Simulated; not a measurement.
A relaxed cell of BaHf2O4 is given with its symmetry left out. The cell was found from a proposed guess, not taken from experiment.

All numbers below come from an electronic-structure code, DFT PBE, scalar-relativistic, plane waves, PAW. Cutoff 420 eV, Γ-centred mesh, Gaussian smearing, no spin polarisation.

```
Ba Hf O
1.0
     3.98381    0.00000    0.00000
     0.00000    3.98381    0.00000
     0.00000    0.00000    8.09258
Ba Hf O
1 2 4
Direct
  0.00000 0.00000 0.00000
  0.50000 0.50000 0.29798
  0.50000 0.50000 0.70202
  0.00000 0.50000 0.23306
  0.50000 0.00000 0.23306
  0.00000 0.50000 0.76694
  0.50000 0.00000 0.76694
```

Energies over the elements count from the elements' standard structures at the same level (O₂ as a molecule), with no fitted energy shifts.

Problem. What space group does it have?

Solution. P4/mmm (No. 123). Conventional cell: a = 3.984 Å, c = 8.093 Å. Around Ba lie 8 O at 2.74 Å and 8 Hf at 3.71 Å; Hf is surrounded by 4 O at 2.06 Å, 1 Hf at 3.27 Å and 4 Ba at 3.71 Å; O is surrounded by 2 Hf at 2.06 Å and 2 Ba at 2.74 Å.

Problem. How far does it lie from the elements in energy?

Solution. −2.86 eV/atom.

Problem. Is it a metal?

Solution. It can't be told: the gap on the 10×10×6 mesh is only 0.03 eV.

The last run used a 10×10×6 mesh (in the run's order of axes) for its 7-atom cell and Gaussian smearing of 0.01 eV. These runs have no spin–orbit coupling, which can matter for Hf. Small gaps are read on the mesh alone, and bands can cross between its points. A structure relaxed within its symmetry needn't be a true minimum. Another cell of the same search, in Cmmm, lies 45 meV/atom lower, so this cell isn't the stable form at this level.

Run times: 3 of the runs behind this (PBE cell relaxation; inputs of 7 atoms) took 78 s to 5.4 min of wall time each, on one thread of Intel Xeon Platinum 8259CL (Skylake/Cascade Lake). Launch command: `dft run input.yaml --threads 1 --pin off --max-ram 2560MiB --backend cpu --events-out ev --progress --plain --runs-dir out`. The hosts were shared with other jobs. The program was a development build.
